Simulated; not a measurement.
Level of theory: DFT PBE, scalar-relativistic, plane waves, PAW. All cells share a 420 eV cutoff and Γ-centred k meshes spaced at most about 0.3 Å⁻¹ (2π included). No spin polarisation.

All energies are static (0 K, no zero-point motion).

Two forms of Al₅GaSb₆ were relaxed alike.

A.

Space group P-4m2 (No. 115). a = 4.406 Å, b = 4.406 Å, c = 18.626 Å, α = 90.00°, β = 90.00°, γ = 90.00°
| atom | site | symmetry | x | y | z |
| --- | --- | --- | --- | --- | --- |
| Al | 2e | 2mm. | 0.0000 | 0.0000 | 0.1669 |
| Al | 2f | 2mm. | 0.5000 | 0.5000 | 0.3338 |
| Al | 1b | -4m2 | 0.5000 | 0.5000 | 0.0000 |
| Ga | 1d | -4m2 | 0.0000 | 0.0000 | 0.5000 |
| Sb | 2g | 2mm. | 0.5000 | 0.0000 | 0.9166 |
| Sb | 2g | 2mm. | 0.5000 | 0.0000 | 0.2503 |
| Sb | 2g | 2mm. | 0.0000 | 0.5000 | 0.4169 |

B.

Space group P3m1 (No. 156). a = 4.401 Å, b = 4.401 Å, c = 21.557 Å, α = 90.00°, β = 90.00°, γ = 120.00°
```tsv
atom	site	symmetry	x	y	z
Al	1a	3m.	0.0000	0.0000	0.0000
Al	1c	3m.	0.6667	0.3333	0.1668
Al	1b	3m.	0.3333	0.6667	0.3337
Al	1c	3m.	0.6667	0.3333	0.6665
Al	1b	3m.	0.3333	0.6667	0.8333
Ga	1a	3m.	0.0000	0.0000	0.4999
Sb	1c	3m.	0.6667	0.3333	0.0417
Sb	1b	3m.	0.3333	0.6667	0.2085
Sb	1a	3m.	0.0000	0.0000	0.3751
Sb	1c	3m.	0.6667	0.3333	0.5415
Sb	1b	3m.	0.3333	0.6667	0.7082
Sb	1a	3m.	0.0000	0.0000	0.8749
```

Question: Which arrangement of the elements on these sites is preferred, and by what margin?

Answer: B is lower, by 3 meV/atom. The two share one framework of sites and differ in which element sits where. A has Al and Ga ordered on zinc blende sites, space group P-4m2 (No. 115), 30.1 Å³/atom and a gap of 0.86 eV on its mesh; B has Al and Ga ordered on zinc blende sites, space group P3m1 (No. 156), 30.1 Å³/atom and a gap of 0.59 eV. Counting Sb atoms around Al and Ga (those within 1.25 times the shortest such distance or 1.15 times the sum of covalent radii), A and B both have Al 4, Ga 4. In A, Al on a site of symmetry 2mm is surrounded by 4 Sb at 2.70 Å; Ga has 4 Sb at 2.69 Å; Sb on its first site is surrounded by 4 Al at 2.70 Å; 4 more sites not described. In B, around Al on its first site lie 4 Sb at 2.70 Å; around Ga lie 4 Sb at 2.69 Å; Sb on its first site is surrounded by 4 Al at 2.70 Å; 9 more sites not described. Both come from invented guesses.

These runs have no spin–orbit coupling, which can matter for Sb. Kohn–Sham gaps at this level usually fall short of measured ones. The missing spin–orbit coupling can work the other way here. Cells relaxed within their symmetry can be saddle points.
